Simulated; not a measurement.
## CsCl: from pressures at one cell to lattice constants

```yaml
crystal:
  lattice:
    - [0.00000, 3.91024, 3.91024]
    - [3.91024, 0.00000, 3.91024]
    - [3.91024, 3.91024, 0.00000]
  atoms:
    - { symbol: Cs, position: [0.00000, 0.00000, 0.00000] }
    - { symbol: Cl, position: [0.25000, 0.25000, 0.25000] }
```

The conventional cell has a = 7.820 Å, b = 7.820 Å, c = 7.820 Å, α = 90.00°, β = 90.00°, γ = 90.00°. Cs (atom 1) is surrounded by 4 Cl at 3.39 Å. Cl (atom 2) has 4 Cs at 3.39 Å as nearest neighbours.

The cell was built from the zincblende type and relaxed in the same program, and has space group F-43m; it needn't be a known or the stable phase.

No spin–orbit coupling, which matters for the heavy atoms here.

All-electron LAPW, scalar-relativistic.

Numerical set-up: a Γ-centred 10×10×10 k mesh, Fermi–Dirac smearing of 0.03 eV, basis error target 1 meV/atom, no spin polarisation.

With PBE, a Birch–Murnaghan fit over five volumes gives V0 = 59.84 Å³/atom, B0 = 8.2 GPa and B0′ = 4.83. At the listed cell (59.79 Å³/atom) the functionals give these pressures:

```json
{"functional": "PBE", "P (GPa)": "0.01"}
{"functional": "LDA", "P (GPa)": "-1.10"}
{"functional": "PBEsol", "P (GPa)": "-0.51"}
{"functional": "r²SCAN", "P (GPa)": "-0.08"}
```

Task: Taking the stiffness at this cell, B = B0 + B0′P = 8.3 GPa, to hold for all functionals, estimate each one's zero-pressure volume for this shape.

Result: Murnaghan's form from the cell, V0 = V (1 − B0′P/B)^(−1/B0′), gives PBEsol 56.66, r²SCAN 59.24 Å³/atom, against 59.84 for PBE; in length, PBEsol -1.8 %, r²SCAN -0.3 % from PBE. Each functional's own stiffness differs, by 20 to 30 % at times, and the shifts of volume are uncertain by as much. LDA lies too far from zero pressure for this estimate.

Timing: 7 timed runs behind this (inputs of 2 atoms) took 14 to 28 s of wall time each (median 16 s), on one thread of Arm Neoverse V2. Launch command: `dft run input.yaml --threads 1 --pin off --max-ram 2048MiB --backend cpu --events-out ev --progress --plain --runs-dir out`. The hosts were shared, and the program was a development build.
